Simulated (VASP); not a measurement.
SiGe: single point with PBE

The system is SiGe.

```
CELL_PARAMETERS angstrom
1.96200 1.13276 6.40034
-1.96200 1.13276 6.40034
0.00000 -2.26552 6.40034
ATOMIC_POSITIONS crystal
Si 0.43883 0.43883 0.43883
Si 0.56117 0.56117 0.56117
Ge 0.93597 0.93597 0.93597
Ge 0.06403 0.06403 0.06403
```

The cell was built by a generator and needn't be a form met in nature.

```json
{"Program": "VASP 6.6.1", "Task": "single point", "Functional": "PBE", "Potentials or basis": "VASP PAW PBE potentials, release 64 (Si, Ge_d)", "Cutoff": "520 eV", "k mesh": "6 × 6 × 6", "Occupations": "gaussian, width 0.01 eV", "Spin": "no spin polarisation", "Dipole correction": "no", "Further INCAR settings": "ALGO = Normal; EDIFF = 1e-06; NBANDS = 26"}
```

The pressure is 2.2 GPa. The largest force is 0.062 eV/Å and the band gap on the k mesh is 0.42 eV, indirect (least direct gap 0.93 eV).

Forces on the atoms (eV/Å):
```
Si   0.000  0.000  0.062
Si   0.000  0.000 -0.062
Ge   0.000  0.000 -0.061
Ge   0.000  0.000  0.061
```

Stress tensor (GPa, compression positive):
```
2.27 0.00 0.00
0.00 2.27 0.00
0.00 0.00 2.00
```

Levels at points of the mesh, in eV from the valence-band top:
```
           k point  band 15  band 16  band 17  band 18  band 19  band 20  band 21  band 22
(0.00, 0.00, 0.00)    -1.30    -0.04     0.00     0.00     0.93     1.66     2.54     2.54
(0.50, 0.00, 0.00)    -3.65    -3.57    -2.34    -2.26     1.48     1.54     4.44     4.52
(0.50, 0.50, 0.00)    -2.97    -2.96    -1.30    -1.28     0.42     0.78     1.27     3.53
(0.50, 0.50, 0.50)    -0.83    -0.83    -0.82    -0.82     1.34     1.40     3.49     3.49
```

It took 57 s on 1 thread of Intel(R) Xeon(R) 6975P-C (Granite Rapids) (shared host), peak memory 0.36 GiB.

A k mesh can miss the band edges. PBE gaps usually lie below the measured ones, often by a third to a half.
